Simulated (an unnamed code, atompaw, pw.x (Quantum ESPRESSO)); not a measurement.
**From atom to crystal: PAW (atompaw) potential for boron (B)**

boron (B), PAW, made with atompaw 4.2.0.5 (LDA (PW92), scalar-relativistic). Core [He], reference 2s1 2p2. Waves: 2s (bound): rc 3.00 bohr; 2s channel at -0.25 Ry: rc 3.00 bohr; 2p (bound): rc 3.00 bohr; 2p channel at 0.05 Ry: rc 3.00 bohr; 3d channel at 0.45 Ry: rc 2.45 bohr. Local part: bessel scheme, radius 2.00 bohr. Core correction: smooth core density matched at 1.85 bohr. Augmentation charge: besselshape compensation charge, radius 2.75 bohr; PAW radius 3.00 bohr; waves and projectors: custom polynom2 7 10 vanderbiltortho.

Crystal test: sc B in pw.x 7.5, no spin, 17³ k-points, Fermi–Dirac smearing 0.01 Ry, cutoffs 40/400 Ry. The reference is all-electron LAPW (unnamed code) with the same functional, mesh and smearing; V0 and B0 come from Birch–Murnaghan fits to the pressures at five volumes. Errors are pseudo minus all-electron; Δ is the rms difference of the E(V) curves that follow from these fits, minima aligned, over ±6 % about the mean V0. Mesh and smearing are coarse, so the numbers serve the comparison and aren't converged zero-temperature values; the lattice is a test structure that the element need not adopt.

All-electron: a0 = 1.865 Å (V0 = 6.49 Å³/atom), B0 = 249.7 GPa.

Question: How far does the potential miss the all-electron equation of state?

Answer: converged, but broken (pressure over 100 GPa off). The pressure does not cross zero within the volumes sampled, so no fit is given. The largest radius (3.00 bohr) exceeds half the bond length (1.77 bohr), so the spheres overlap, which is one possible source of error among others. A pressure error of this size marks a broken potential; the numbers have no physical meaning.

```
V (Å³/atom)  P all-electron (GPa)  P pseudo (GPa)
      6.193                 12.68          260.10
      6.356                  5.37          241.83
      6.519                 -1.14          224.83
      6.682                 -6.94          208.92
      6.845                -12.11          194.03
```

Question: At the middle volume, how do free energy and pressure move when the wave cutoff is lowered (ecutrho held at 400 Ry)?

Answer:

```tsv
cutoff (Ry)	shift of F (meV/atom)	shift of P (GPa)
18	+36.3	+0.09
24	+19.2	-0.29
32	+3.7	+0.15
```

The run at the middle volume (165 k-points, 8 iterations) took about 5.7 s on one core of a shared host (Intel(R) Xeon(R) Platinum 8259CL CPU @ 2.50GHz, 96 threads, 755 GiB, load 73).
